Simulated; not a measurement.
Input

```yaml
crystal:
  lattice:
    - [2.9047084412, 0.0, 0.0]
    - [0.0, 2.9047084412, 0.0]
    - [0.0, 0.0, 2.9057725174]
  atoms:
    - { symbol: Cr, position: [1.0, 0.0, 0.0], spin: -1.415 }
    - { symbol: Cr, position: [0.5, 0.5, 0.5], spin: 1.415 }
hamiltonian:
  xc: rpbe
  pseudopotentials:
    kind: paw
    paw:
      Cr: "pseudopotentials/Cr.paw"
basis:
  ecutwfc: 420
  fft_grid_basis: typed
kpoints:
  mp_grid: { grid: [18, 18, 18], shift: [0, 0, 0] }
magnetization:
  spin_polarized: true
scf:
  occupations: { method: fermi_dirac, width: 0.05 }
```

Output

```
Engine: dft, aarch64-unknown-linux-gnu
Pseudopotentials: kind: paw
Pseudopotential: Cr, paw, valence charge 14, recommended cutoff 420 eV (normal) 
Functional definition: RPBE
  parameter kappa = 0.804
  parameter beta = 0.06672455060314922
  exchange = rpbe_x(kappa = kappa, mu = beta*pi^2/3)
  correlation = pbe_c(beta = beta)
Crystal: 2 atoms, lattice volume = 24.517 Å³
Basis set: ecut = 420 eV, 461 PW (Γ)
Bands: 20, of which v1, the nominal top of the filled ones, is band 14 counted from 1 (13 counted from 0)
Symmetry: 16 space group operations
Space group: P4/mmm (ITA 123), of the structure as read, at distance tolerance 2.9e-5 Å
Magnetic group: BNS 123.350 (UNI 1010), of the structure as read, at distance tolerance 2.9e-5 Å
k-points: 550 of 5832
Non-local potential: Cr, projectors of the file, l = 0: 3, l = 1: 2, l = 2: 3, l = 3: 1
PAW form: soft (Blöchl's): semilocal exchange-correlation on the pseudo side does not see the compensation charge
PAW frozen core: Cr, regenerated for the run's functional, and the local potential with it (the file was generated under x = pbe(κ = 0.804, μ = 0.2195149727645171), c = pbe(β = 0.06672455060314922))
PAW one-centre angular grid: Cr, 590 points (default); XC on 64 Gauss nodes
Initial density: superposition of atomic densities (chi_scale 0.1, normalization cell)
Starting moments: Σ|m| = 2.83 μB on 2 of 2 sites
Starting magnetic order: antiferromagnet; a translation exchanges its spin sublattices: spin-degenerate at every k-point
Initial wavefunctions: pseudopotential atomic-orbital guess
Functional: x = rpbe, c = pbe(β = 0.06672455060314922)
SCF iter   1: F=—  HF=-6769.096734 eV  |F-HF|=—  |Δ(HF+E_count)|=         —  Δρ=1.40e-1 (↑1.40e-1 ↓1.40e-1)  dr2=1.12e1  dr2_m=1.34e0  M=0.000 μB ∫|m|=0.757 μB  β_m=0.30  ethr=3.10e-3  ⟨swp⟩=3.4  Hψ=37924  notcnv=0
Mixer restart at iter 1: flushing history
SCF iter   2: F=—  HF=-6765.668230 eV  |F-HF|=—  |Δ(HF+E_count)|=    3.43e0  Δρ=7.24e-2 (↑7.24e-2 ↓7.24e-2)  dr2=3.45e0  dr2_m=2.87e-1  M=0.000 μB ∫|m|=1.131 μB  β_m=0.45  ethr=3.10e-3  ⟨swp⟩=2.0  Hψ=25001  notcnv=0  defer=303
SCF iter   3: F=—  HF=-6764.541367 eV  |F-HF|=—  |Δ(HF+E_count)|=    1.13e0  Δρ=3.93e-2 (↑3.93e-2 ↓3.93e-2)  dr2=6.19e-2  dr2_m=2.97e-1  M=0.000 μB ∫|m|=2.182 μB  β_m=0.72  ethr=3.10e-3  ⟨swp⟩=2.2  Hψ=22294  notcnv=0  defer=299
SCF iter   4: F=—  HF=-6764.638818 eV  |F-HF|=—  |Δ(HF+E_count)|=   9.75e-2  Δρ=4.02e-2 (↑4.02e-2 ↓4.02e-2)  dr2=2.47e-1  dr2_m=2.77e-1  M=0.000 μB ∫|m|=2.891 μB  β_m=0.72  ethr=2.21e-4  ⟨swp⟩=2.3  Hψ=26243  notcnv=0  defer=77
SCF iter   5: F=—  HF=-6764.529730 eV  |F-HF|=—  |Δ(HF+E_count)|=   1.09e-1  Δρ=3.99e-3 (↑3.99e-3 ↓3.99e-3)  dr2=3.61e-4  dr2_m=3.24e-3  M=0.000 μB ∫|m|=2.935 μB  β_m=0.86  ethr=2.21e-4  ⟨swp⟩=3.0  Hψ=23598  notcnv=0  defer=3
SCF iter   6: F=—  HF=-6764.530472 eV  |F-HF|=—  |Δ(HF+E_count)|=   7.42e-4  Δρ=8.42e-4 (↑8.42e-4 ↓8.42e-4)  dr2=7.66e-5  dr2_m=1.39e-4  M=0.000 μB ∫|m|=3.009 μB  β_m=0.88  ethr=1.29e-6  ⟨swp⟩=2.0  Hψ=20935  notcnv=0  defer=3
SCF iter   7: F=—  HF=-6764.530527 eV  |F-HF|=—  |Δ(HF+E_count)|=   5.50e-5  Δρ=4.12e-4 (↑4.12e-4 ↓4.12e-4)  dr2=6.08e-6  dr2_m=3.64e-5  M=0.000 μB ∫|m|=3.032 μB  β_m=0.94  ethr=2.73e-7  ⟨swp⟩=2.0  Hψ=14256  notcnv=0  defer=7
SCF iter   8: F=—  HF=-6764.530530 eV  |F-HF|=—  |Δ(HF+E_count)|=   2.78e-6  Δρ=2.63e-5 (↑2.63e-5 ↓2.63e-5)  dr2=3.20e-8  dr2_m=1.45e-7  M=0.000 μB ∫|m|=3.044 μB  β_m=0.96  ethr=2.17e-8  ⟨swp⟩=2.0  Hψ=14390  notcnv=0  defer=7
SCF iter   9: F=—  HF=-6764.530530 eV  |F-HF|=—  |Δ(HF+E_count)|=   4.87e-8  Δρ=2.73e-5 (↑2.73e-5 ↓2.73e-5)  dr2=4.32e-8  dr2_m=1.54e-7  M=0.000 μB ∫|m|=3.043 μB  β_m=0.96  ethr=1.14e-10  ⟨swp⟩=2.0  Hψ=18786  notcnv=0  defer=7
SCF iter  10: F=—  HF=-6764.530530 eV  |F-HF|=—  |Δ(HF+E_count)|=   2.76e-8  Δρ=1.33e-6 (↑1.33e-6 ↓1.33e-6)  dr2=7.00e-10  dr2_m=1.91e-10  M=0.000 μB ∫|m|=3.043 μB  β_m=0.94  ethr=1.14e-10  ⟨swp⟩=2.0  Hψ=16117  notcnv=0  defer=7
SCF iter  11: F=-6764.530530 eV  HF=-6764.530530 eV  |F-HF|=5.46e-12  |Δ(HF+E_count)|=  2.25e-10  Δρ=1.52e-7 (↑1.52e-7 ↓1.52e-7)  dr2=1.07e-11  dr2_m=1.36e-12  M=0.000 μB ∫|m|=3.043 μB  ethr=2.50e-12  ⟨swp⟩=1.0  Hψ=32279  notcnv=0
SCF 1 converged in 11 iterations: F = -6764.530530 eV  dr2 = 1.07e-11
SCF converged after 11 iterations
Magnetization: 0.0000 μB (14.0000 up, 14.0000 down)
Absolute magnetization: 3.0431 μB (∫|ρ↑−ρ↓|, with the PAW one-centre terms)
Spin contamination: 0.7844 ħ² per cell (⟨S²⟩ above its minimum at these occupations)
Per-site moments (μB) at R_I (Å): [(-1.4182739101785626, 1.0377916355856174), (1.4182739101785626, 1.0377916355856174)]
Free energy (F): -6764.530530 eV
Harris-Foulkes:  -6764.530530 eV  (|F-HF|=5.46e-12)
Internal energy: -6764.525869 eV  (E = F + TS)
E sigma→0 (E₀):  -6764.528199 eV
Entropy (-TS):   -0.004661 eV (-2.330 meV/atom)
Fermi energy:    18.255585 eV
--- Per-component energies (eV) ---
  E_band       = -319.009249
  E_kinetic    = 684.436130
  E_local      = -2455.396857  (includes V_loc(G=0)·N_el)
  E_nonlocal   = 155.817406
  E_hartree    = 1065.384265
  E_xc         = -279.874242
  E_vxc        = -356.427278  (∫ρ·V_xc dr)
  E_paw        = -2399.199065  (= ΣΔE_a)
  E_vpaw       = -478.207655  (= ΣTr[D̂ρ^β])
  E_aug_tail   = 0.000654  (compensation charges beyond the density's cutoff)
  E_ewald      = -3535.592608
  E_core_change = -0.101553  (= ΣΔE_core)
  E_smearing   = -0.004661  (= −TS)
  E_closure    = 0.000000  (closes the sum)
  Σ components = -6764.530530   (vs F -6764.530530, Δ=0.00e0)
```

The run behind this (2 atoms in its input) took 12 s of wall time on 2 threads (processor not recorded). The program was a development build.
